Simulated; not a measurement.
All numbers below come from an electronic-structure code, DFT PBE, scalar-relativistic, plane waves, PAW. The screen uses 420 eV, coarse Γ-centred meshes (up to 0.6 Å⁻¹ on the start cell), Gaussian smearing of 0.2 eV, tolerances of 0.08 eV/Å and 0.8 GPa and 16 steps at most, with the symmetry of each start kept. Magnetic atoms start with parallel moments. Energies are free energies per atom, good to about 0.1 eV/atom between metallic cells, end volumes are rough, and groups of ends are read at 0.1 Å.

Two trial cells of Na2V2Te3, not yet relaxed:

A.

```yaml
crystal:
  lattice:
    - [5.13528, 0.00000, 0.00000]
    - [0.00000, 5.13528, 0.00000]
    - [0.00000, 0.00000, 7.54468]
  atoms:
    - { symbol: Na, position: [0.00000, 0.50000, 0.00000] }
    - { symbol: Na, position: [0.50000, 0.00000, 0.00000] }
    - { symbol: V, position: [0.00000, 0.50000, 0.50000] }
    - { symbol: V, position: [0.50000, 0.00000, 0.50000] }
    - { symbol: Te, position: [0.50000, 0.50000, 0.24877] }
    - { symbol: Te, position: [0.50000, 0.50000, 0.75123] }
    - { symbol: Te, position: [0.00000, 0.00000, 0.00000] }
```

B.

```yaml
crystal:
  lattice:
    - [3.64098, 2.10212, 4.54531]
    - [-3.64098, 2.10212, 4.54531]
    - [0.00000, -4.20424, 4.54531]
  atoms:
    - { symbol: Na, position: [0.00000, 0.00000, 0.00000] }
    - { symbol: Na, position: [0.50000, 0.50000, 0.50000] }
    - { symbol: V, position: [0.30769, 0.30769, 0.30769] }
    - { symbol: V, position: [0.69231, 0.69231, 0.69231] }
    - { symbol: Te, position: [0.50000, 0.50000, 0.00000] }
    - { symbol: Te, position: [0.00000, 0.50000, 0.50000] }
    - { symbol: Te, position: [0.50000, 0.00000, 0.50000] }
```

Question: Compare their energies before and after the relaxation.

Answer: As given, A is lower by 0.96 eV/atom. Relaxed, B is lower by 0.20 eV/atom, so the order turns round. A goes from P4/mmm at 28.4 Å³/atom to P4/mmm at 28.5 Å³/atom and gains 0.13 eV/atom. B goes from R-3m at 29.8 Å³/atom to R-3m at 39.1 Å³/atom and gains 1.29 eV/atom. The closest pair in A goes from Na–Te at 2.57 Å to Na–Te at 2.69 Å. The closest pair in B goes from V–Te at 2.13 Å to V–Te at 2.55 Å. At the end: counting Te atoms around Na and V (those within 1.25 times the shortest such distance or 1.15 times the sum of covalent radii; a plus sign parts nearer from farther groups; the shortest distance is added where it is long for a bond; a slash parts the counts of unlike sites), A has Na 2+4, V 4 and B has Na 6/6+6 from 4.2 Å, V 3. The lowest end among all the guesses of this search lies 0.21 eV/atom under the better of the two.

Spin–orbit coupling, which can matter for Te, is left out. Other magnetic orders may lie lower.

Timing: of two of the runs behind this (PBE cell relaxation; inputs of 7 atoms), the shorter took 77 s of wall time and the longer 1.8 min, on one thread of Arm Neoverse V1. Launch command: `dft run input.yaml --threads 1 --pin off --max-ram 2560MiB --backend cpu --events-out ev --progress --plain --runs-dir out`. The hosts were shared, so the times are rough. The program was a development build.
